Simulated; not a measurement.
Level of theory: DFT PBE, scalar-relativistic, plane waves, PAW. All cells share a 420 eV cutoff and Γ-centred k meshes spaced at most about 0.3 Å⁻¹ (about 0.25 or finer for metals, 2π included). Collinear spin in cells that started with moments and kept them past the coarse steps, no spin elsewhere.

Temperature and zero-point effects are left out. All come from trial cells, and lower structures may exist.

Question: Which of these relaxed structures of Mg₂C is the lowest in energy?
1.

```cif
data_structure
_symmetry_space_group_name_H-M 'P-3m1'
_symmetry_Int_Tables_number 164
_cell_length_a 3.5096
_cell_length_b 3.5096
_cell_length_c 4.9808
_cell_angle_alpha 90.000
_cell_angle_beta 90.000
_cell_angle_gamma 120.000
_cell_volume 53.13
loop_
_atom_site_label
_atom_site_type_symbol
_atom_site_symmetry_multiplicity
_atom_site_Wyckoff_symbol
_atom_site_fract_x
_atom_site_fract_y
_atom_site_fract_z
_atom_site_occupancy
Mg1 Mg 2 d 0.66667 0.33333 0.18925 1
C1 C 1 a 0.00000 0.00000 0.00000 1
```

2.

```cif
data_structure
_symmetry_space_group_name_H-M 'Fm-3m'
_symmetry_Int_Tables_number 225
_cell_length_a 5.4602
_cell_length_b 5.4602
_cell_length_c 5.4602
_cell_angle_alpha 90.000
_cell_angle_beta 90.000
_cell_angle_gamma 90.000
_cell_volume 162.79
loop_
_atom_site_label
_atom_site_type_symbol
_atom_site_symmetry_multiplicity
_atom_site_Wyckoff_symbol
_atom_site_fract_x
_atom_site_fract_y
_atom_site_fract_z
_atom_site_occupancy
Mg1 Mg 8 c 0.25000 0.75000 0.75000 1
C1 C 4 a 0.00000 0.00000 0.00000 1
```

3.

```cif
data_structure
_symmetry_space_group_name_H-M 'I4/mmm'
_symmetry_Int_Tables_number 139
_cell_length_a 4.2358
_cell_length_b 4.2358
_cell_length_c 6.1302
_cell_angle_alpha 90.000
_cell_angle_beta 90.000
_cell_angle_gamma 90.000
_cell_volume 109.99
loop_
_atom_site_label
_atom_site_type_symbol
_atom_site_symmetry_multiplicity
_atom_site_Wyckoff_symbol
_atom_site_fract_x
_atom_site_fract_y
_atom_site_fract_z
_atom_site_occupancy
Mg1 Mg 4 c 0.00000 0.50000 0.00000 1
C1 C 2 b 0.50000 0.50000 0.00000 1
```

4.

```cif
data_structure
_symmetry_space_group_name_H-M 'I4/mmm'
_symmetry_Int_Tables_number 139
_cell_length_a 2.8528
_cell_length_b 2.8528
_cell_length_c 10.8271
_cell_angle_alpha 90.000
_cell_angle_beta 90.000
_cell_angle_gamma 90.000
_cell_volume 88.12
loop_
_atom_site_label
_atom_site_type_symbol
_atom_site_symmetry_multiplicity
_atom_site_Wyckoff_symbol
_atom_site_fract_x
_atom_site_fract_y
_atom_site_fract_z
_atom_site_occupancy
Mg1 Mg 4 e 0.00000 0.00000 0.37737 1
C1 C 2 a 0.00000 0.00000 0.00000 1
```

Answer: 2. It has the anti-fluorite type, space group Fm-3m (No. 225); the next, 1, with the anti-cadmium iodide type, space group P-3m1 (No. 164), lies 268 meV/atom higher. Counting C atoms around Mg (those within 1.25 times the shortest such distance or 1.15 times the sum of covalent radii), the lowest has Mg 4 and the next has Mg 3. Even the lowest lies +0.26 eV/atom against the elements.

Weakly bound directions are ill-defined at this level, which has no dispersion term (P-3m1), and this can change margins and order among such cells. Cells relaxed within their symmetry can be saddle points. Some candidate types were left out of the draw beforehand, so a known form may be missing.

Cost: 4 of the runs behind this (PBE cell relaxation; inputs of 3 atoms) took 3.2 s to 3 min of wall time each, on one thread of Arm Neoverse V2. Launch command: `dft run input.yaml --threads 1 --pin off --max-ram 2560MiB --backend cpu --events-out ev --progress --plain --runs-dir out`. The hosts were shared, so the times are rough. The program was a development build.
